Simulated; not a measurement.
The elements of this relaxed trial crystal are hidden behind letters.

```
lattice vectors (Å)
   4.1450    0.0000    0.0000
  -2.0725    3.5897    0.0000
   0.0000    0.0000    8.5619
fractional positions
X 0.0000 0.0000 0.7393
X 0.0000 0.0000 0.2607
X 0.3333 0.6667 0.3526
X 0.3333 0.6667 0.6474
Z 0.0000 0.0000 0.0000
```

The calculation used DFT PBE, scalar-relativistic, plane waves, PAW. Settings of the last relaxation (5-atom cell): 420 eV, 12×12×4 k points, Gaussian smearing of 0.10 eV, no spin polarisation.

| Item | Value |
| --- | --- |
| Space group | P-6m2 (No. 187) |
| Conventional cell | a = 4.145 Å, c = 8.562 Å |
| Volume per atom | 25.48 Å³ |
| Density | 4.20 g/cm³ |
| Energy over the elements | +0.12 eV/atom |
| Gap on the 12×12×4 mesh of the 5-atom cell | 0 eV (a metal) |

Energies are uncorrected and count from the elements' standard states at the same level.

Problem. X is a p-block element of period 4 and Z is a p-block element of period 3. Which elements are they?

Solution. X = Ge, Z = S, so the formula is Ge4S. Density times volume gives a mean mass of 4.20 × 25.48/1.6605 = 64.4 u per atom, and this set has 64.5 u. Among the elements that the hints allow, noble gases aside, only these give it. Ge on its first site is surrounded by 1 S at 2.23 Å and 3 Ge at 2.52 Å; Ge on its second site has 4 Ge at 2.52 Å; S is surrounded by 2 Ge at 2.23 Å.

A structure relaxed within its symmetry needn't be a true minimum. Another cell of the same search, in Pmma, lies 152 meV/atom lower, so this cell isn't the stable form at this level.

Time and hardware: 3 of the runs behind this (PBE cell relaxation; inputs of 5 to 10 atoms) took 11 s to 3.5 min of wall time each, on one thread of Intel Xeon 6975P-C (Granite Rapids). Launch command: `dft run input.yaml --threads 1 --pin off --max-ram 2560MiB --backend cpu --events-out ev --progress --plain --runs-dir out`. The hosts were shared with other jobs. The program was a development build.
